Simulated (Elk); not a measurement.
Eigenvalues along a path: a virtual crystal with nuclear charges 30.30

```
cell (Å)
  0.0000 2.0456 2.0456
  2.0456 0.0000 2.0456
  2.0456 2.0456 0.0000
atom  nuclear charge  fractional position
  1  30.30  0.0000 0.0000 0.0000
```

The cell is a prototype at a set volume, not relaxed; it needn't be the stable phase.

Computed with Elk 11.2.3 (with local patches); functional LDA, scalar-relativistic. Settings: a Γ-centred 16×16×16 k mesh, Fermi–Dirac smearing of 0.054 eV, R·Kmax = 7.5, lmax = 8, sphere radii Z=30.30 2.52 bohr, no spin polarisation. Methods: all-electron APW+lo with Dirac cores.

This run: fcc structure.

Fractional nuclear charges stand for the mean of neighbouring elements (virtual-crystal approximation).

Elk's basis wasn't converged run by run.

Path points, in fractions of the reciprocal vectors: Γ (0.000, 0.000, 0.000), X (0.500, 0.000, 0.500), U (0.625, 0.250, 0.625), K (0.375, 0.375, 0.750), L (0.500, 0.500, 0.500), W (0.500, 0.250, 0.750). The distance column jumps between branches of the path. Levels in eV from the Fermi level; bands 1 to 9, counted from the lowest band of the run. The gap is zero.

```
# k(1/Å) point b1 b2 b3 b4 b5 b6 b7 b8 b9
0.000 Γ -10.20 -9.47 -9.47 -9.47 -9.21 -9.21 15.57 15.57 15.57
0.219 - -10.02 -9.49 -9.45 -9.45 -9.23 -9.20 14.17 14.17 14.98
0.439 - -9.56 -9.54 -9.38 -9.38 -9.18 -9.17 12.18 12.18 13.67
0.658 - -9.61 -9.50 -9.28 -9.28 -9.14 -8.36 10.40 10.40 11.77
0.878 - -9.70 -9.62 -9.17 -9.17 -9.10 -7.01 8.67 8.94 8.94
1.097 - -9.78 -9.73 -9.07 -9.07 -9.06 -5.29 5.34 7.85 7.85
1.316 - -9.82 -9.81 -9.03 -8.98 -8.98 -3.22 2.28 7.18 7.18
1.536 X -9.84 -9.84 -9.02 -8.96 -8.96 -1.41 0.12 6.96 6.96
1.717 - -9.83 -9.81 -9.04 -9.00 -8.96 -1.24 0.21 5.42 7.11
1.898 - -9.80 -9.72 -9.09 -9.08 -8.99 -0.75 0.43 3.07 7.55
2.079 U -9.74 -9.60 -9.21 -9.14 -9.03 0.04 0.20 1.46 8.28
3.019 K -9.74 -9.60 -9.21 -9.14 -9.03 0.04 0.20 1.46 8.28
3.223 - -9.67 -9.45 -9.35 -9.21 -9.08 -1.93 1.24 2.03 9.41
3.426 - -9.59 -9.45 -9.33 -9.26 -9.15 -4.03 2.74 3.18 10.83
3.630 - -9.53 -9.52 -9.29 -9.27 -9.22 -5.85 4.51 4.72 12.49
3.834 - -9.54 -9.49 -9.30 -9.29 -9.25 -7.36 6.54 6.61 14.25
4.037 - -9.52 -9.49 -9.36 -9.27 -9.26 -8.53 8.82 8.83 15.63
4.241 - -9.65 -9.50 -9.42 -9.36 -9.24 -9.15 11.30 11.35 15.90
4.445 - -10.04 -9.48 -9.45 -9.45 -9.22 -9.21 13.88 14.00 15.68
4.648 Γ -10.20 -9.47 -9.47 -9.47 -9.21 -9.21 15.57 15.57 15.57
4.870 - -10.01 -9.47 -9.45 -9.45 -9.22 -9.22 13.03 15.06 15.06
5.091 - -9.67 -9.42 -9.42 -9.26 -9.21 -9.21 9.31 14.24 14.24
5.313 - -9.69 -9.41 -9.41 -9.17 -9.17 -8.30 5.78 13.57 13.57
5.535 - -9.75 -9.43 -9.43 -9.09 -9.09 -6.90 2.55 13.13 13.13
5.756 - -9.81 -9.45 -9.45 -9.03 -9.03 -5.10 -0.35 12.89 12.89
5.978 L -9.83 -9.46 -9.46 -9.01 -9.01 -3.05 -2.76 12.82 12.82
6.159 - -9.80 -9.47 -9.44 -9.05 -9.01 -2.88 -2.67 11.49 12.04
6.340 - -9.73 -9.50 -9.38 -9.14 -9.02 -2.40 -2.38 9.19 10.06
6.521 - -9.64 -9.54 -9.29 -9.27 -9.02 -1.86 -1.63 6.89 7.90
6.702 - -9.58 -9.56 -9.38 -9.21 -9.01 -1.10 -0.64 4.77 5.89
6.883 - -9.61 -9.50 -9.45 -9.18 -8.98 -0.06 0.52 2.89 4.12
7.064 W -9.63 -9.48 -9.48 -9.18 -8.96 1.19 1.36 1.36 3.08
7.256 - -9.67 -9.63 -9.30 -9.15 -8.96 0.21 0.91 2.75 3.62
7.448 - -9.75 -9.75 -9.13 -9.09 -8.96 -0.67 0.50 4.32 4.78
7.640 - -9.82 -9.81 -9.04 -9.01 -8.96 -1.22 0.22 5.97 6.15
7.832 X -9.84 -9.84 -9.02 -8.96 -8.96 -1.41 0.12 6.96 6.96
```

The Elk run behind this took 19 s of wall time on one thread of Arm Neoverse N1. Launch command: `OMP_NUM_THREADS=1 elk`. The host was shared, so the time is rough.
